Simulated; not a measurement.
Method: DFT PBE, scalar-relativistic, plane waves, PAW. All cells share a 420 eV cutoff and Γ-centred k meshes spaced at most about 0.3 Å⁻¹ (about 0.25 or finer for metals, 2π included). No spin polarisation.

These are static total energies at zero pressure.

Problem. Which of these relaxed structures of Al₂B₂As is the lowest in energy?
1. Space group P4/mmm (No. 123), tetragonal, a = 3.549 Å, c = 5.767 Å. Al on its first site has 8 B at 2.62 Å and 2 As at 2.88 Å; Al on its second site has 2 B at 2.12 Å and 4 As at 2.51 Å; B has 1 B at 1.53 Å, 1 Al at 2.12 Å and 4 Al at 2.62 Å; around As lie 4 Al at 2.51 Å and 2 Al at 2.88 Å.
2. Space group P4/mbm (No. 127), tetragonal, a = 7.156 Å, c = 2.908 Å. Al has 3 B at 2.04–2.16 Å, 1 Al at 2.58 Å, 2 Al at 2.91 Å and 4 As at 3.17 Å; B has 3 Al at 2.04–2.16 Å, 2 B at 2.91 Å and 4 As at 3.03 Å; As is surrounded by 2 As at 2.91 Å, 8 B at 3.03 Å and 8 Al at 3.17 Å.
3. Space group P4/mmm (No. 123), tetragonal, a = 2.745 Å, c = 9.113 Å. Al is surrounded by 1 B at 2.19 Å, 4 Al at 2.74 Å, 4 B at 2.93 Å and 4 As at 3.06 Å; B on its first site is surrounded by 4 B at 1.94 Å; B on its second site has 4 B at 1.94 Å and 2 Al at 2.19 Å; As is surrounded by 4 As at 2.74 Å and 8 Al at 3.06 Å.
4. Space group P6/mmm (No. 191), hexagonal, a = 2.759 Å, c = 11.457 Å. Around Al lie 1 B at 2.16 Å, 6 Al at 2.76 Å and 1 As at 2.76 Å; B is surrounded by 1 B at 1.60 Å and 1 Al at 2.16 Å; around As lie 6 As at 2.76 Å and 2 Al at 2.76 Å.

Solution. 1. The next of these, cell 3, lies 222 meV/atom higher. Counting As or B atoms around Al (for each partner element, those within 1.25 times its shortest distance or 1.15 times the sum of covalent radii, where it is the nearest in units of that sum or under 1.3; a plus sign parts groups by distance over the sum of covalent radii; the shortest distance is added where it exceeds 1.18 times the sum of covalent radii; a slash parts the counts of unlike sites): cell 1 has Al 6/10 from 2.6 Å; cell 3 has Al 1+4; cell 4 has Al 2; cell 2 has Al 3. Cell 1 holds B–B pairs (shortest 1.53 Å); cell 3 holds B–B nets (shortest 1.94 Å); cell 4 holds B–B pairs (shortest 1.60 Å) (bonds between like non-metal atoms; other contacts aren't counted). All come from invented guesses. The lowest form computed isn't among them: it has space group Cmmm (No. 65), 12.8 Å³/atom and lies 268 meV/atom below the best shown. Even the lowest of the cells shown lies +0.52 eV/atom against the elements.

No dispersion correction is applied, so the spacing and binding between layers, chains or molecules are poorly described (P4/mmm at 13.7 Å³/atom), and this can change margins and order among such cells. Cells relaxed within their symmetry can be saddle points. Some candidate types were left out of the draw beforehand, so a known form may be missing.
